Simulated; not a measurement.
# Two states of Cr3InN

```
Cr In N
1.0
     4.02308    0.01656   -0.03197
     0.01656    4.05731   -0.00336
    -0.03197   -0.00336    4.09331
Cr In N
3 1 1
Cartesian
  2.0742 2.0437 0.0064
  0.0425 2.0858 2.1539
  2.1251 0.1331 2.1502
  0.0398 0.0632 0.0055
  1.8964 2.0317 2.0982
```

Single point with PBE. Cutoff 420 eV, PAW datasets, 5×5×5 (shifted by 0.5, 0, 0.5 steps) k mesh, fermi-dirac filling (width 0.1 eV).

State A: Cr1 up, Cr2 down, Cr3 up (collinear spin). State B: Cr1 up, Cr2 up, Cr3 down (collinear spin).

Question: Compare the two self-consistent states.

Answer: State B is lower by 3.8 meV an atom at zero smearing. So small a gap isn't resolved on this mesh where a state is a metal.

```
state  free energy (meV/atom)  largest moment in a small sphere (μB)  net moment (μB/cell)  gap on mesh (eV)  pressure (GPa)  largest force (eV/Å)
    A                     4.0                                   1.79                  1.51             metal            -5.0                  2.00
    B                     0.0                                   1.85                  1.62             metal            -4.6                  1.85
```

Origin: a cell with some sites substituted, so it need not be a known compound. Caveats: semilocal functionals often miss the gap of such magnets; the k mesh is coarse if the cell is a metal; atoms or cell far from equilibrium.

Time and hardware: of two timed runs behind this (inputs of 5 atoms), the shorter took 51 s of wall time and the longer 59 s, on one thread (processor not recorded). The program was a development build.
